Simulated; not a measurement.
LiF built on the CsCl prototype, relaxed with r2SCAN: space group Pm-3m (No. 221), cubic; a = 2.516 Å in the conventional setting, 7.97 Å³ an atom. Li is surrounded by 8 F at 2.18 Å; F is surrounded by 8 Li at 2.18 Å. The cell was then strained (x, y and z are the cube axes), with the atoms relaxed again; stress is positive in compression. Computed, not measured; no magnetism was allowed, and whether the structure is a known phase isn't checked.

- Uniaxial -0.85 % along x, other directions held: r2SCAN's stress changes by +2.52 GPa along the strain and -0.24 GPa across it.
- Epitaxial strain of +1.48 % in the (001) plane: the free normal strain is +0.31 % and the in-plane stress changes by -3.49 GPa.
- Uniaxial strain of +1.86 % along [111], atoms relaxed: the xy stress changes by +0.400 GPa.

Task: Estimate C₁₁, C₁₂ and the bulk modulus from the uniaxial step.

Result: With compression positive, C₁₁ ≈ −Δσ∥/ε = (-2.52)/(-0.0085) = 296 GPa and C₁₂ ≈ (+0.24)/(-0.0085) = -28 GPa; B = (C₁₁ + 2C₁₂)/3 = 80 GPa. A one-sided step carries third-order terms: it reads high by some per cent.

Task: What do the film's normal strain and stress say about the elastic constants?

Result: ε⊥/ε∥ = (+0.0031)/(+0.0148) = 0.21, which linear elasticity sets to −2C₁₂/C₁₁ = 0.19 from the uniaxial step. The biaxial modulus is M = −Δσ/ε∥ = 236 GPa (C₁₁ + C₁₂ − 2C₁₂²/C₁₁ = 263 GPa).

Task: How much elastic energy does the film store, with 7.97 Å³ an atom?

Result: u = M ε∥² = −Δσ ε∥ = +3.49 × (+0.0148) = 0.0517 GPa, and 1 GPa Å³ is 6.2415 meV: 2.57 meV an atom. The total energies of the two runs differ by 2.62 meV an atom.

Task: Estimate C₄₄.

Result: A strain ε along [111] has ε_xy = ε/3 = +0.00620, an engineering shear of 2ε/3, so C₄₄ ≈ −Δσ_xy/(2ε/3) = -32 GPa. It is negative, so this structure is mechanically unstable against that shear.

Cost: 8 timed runs behind this (inputs of 2 atoms) took 0.78 to 21 s of wall time each (median 3.8 s), on 2 to 4 threads of various Arm Neoverse and Intel Xeon processors (where recorded). Of these: r2SCAN single point (4 runs), 0.78 to 4.6 s each on 2 to 4 threads; r2SCAN relaxation, 10 s on 2 threads. Launch command of the longest: `dft run input.yaml --threads 2 --pin off --max-ram 2211MiB --backend cpu --events-out ev --progress --plain --runs-dir out`. Each time covers all that its run computed. Some hosts were shared with other jobs. The program was a development build.
